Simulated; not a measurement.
## Structure relaxation of AlSi₃

These are results of an electronic-structure code, DFT PBE, scalar-relativistic, plane waves, PAW, not measurements. Cutoff 420 eV, Γ-centred k mesh, Gaussian smearing, no spin polarisation in the final step.

The start puts AlSi₃ on the ReO3 structure type (Pm-3m, No. 221), with Al in place of Re, Si in place of O, at a guessed volume.

```yaml
crystal:
  lattice:
    - [4.22503, 0.00000, 0.00000]
    - [0.00000, 4.22503, 0.00000]
    - [0.00000, 0.00000, 4.22503]
  atoms:
    - { symbol: Al, position: [0.00000, 0.00000, 0.00000] }
    - { symbol: Si, position: [0.50000, 0.00000, 0.00000] }
    - { symbol: Si, position: [0.00000, 0.50000, 0.00000] }
    - { symbol: Si, position: [0.00000, 0.00000, 0.50000] }
```

Cell and atoms relax at zero pressure; the relaxation can't lower the symmetry of the start. After a coarse first stage the cell is made exact in the group found at 0.06 Å.

Energies over the elements count from the elements' standard structures at the same level, with no empirical corrections.

(1) Which crystal results?

(2) What are its volume, energy, density and gap?

Answers

(1) It keeps Pm-3m (No. 221). The result has the ReO3 structure. Conventional cell: a = 4.798 Å. Al is coordinated by 6 Si at 2.40 Å; Si is coordinated by 2 Al at 2.40 Å.

```
Al Si
1.0
     4.79753    0.00000    0.00000
     0.00000    4.79753    0.00000
     0.00000    0.00000    4.79753
Al Si
1 3
Direct
  0.00000 0.00000 0.00000
  0.50000 0.00000 0.00000
  0.00000 0.50000 0.00000
  0.00000 0.00000 0.50000
```

(2) The volume per atom is 27.61 Å³. The density is 1.67 g/cm³ and the energy over the elements is 1.27 eV/atom. The gap on the 10×10×10 mesh is 0 eV (a metal).

The final run used a 10×10×10 mesh on its 4-atom cell and 0.10 eV smearing. The k mesh leaves about 4 meV/atom of noise in metals. A structure relaxed within its symmetry needn't be a true minimum.

Cost: 3 runs of about 0.48 core-minutes in all, on Arm Neoverse V1 (shared hosts).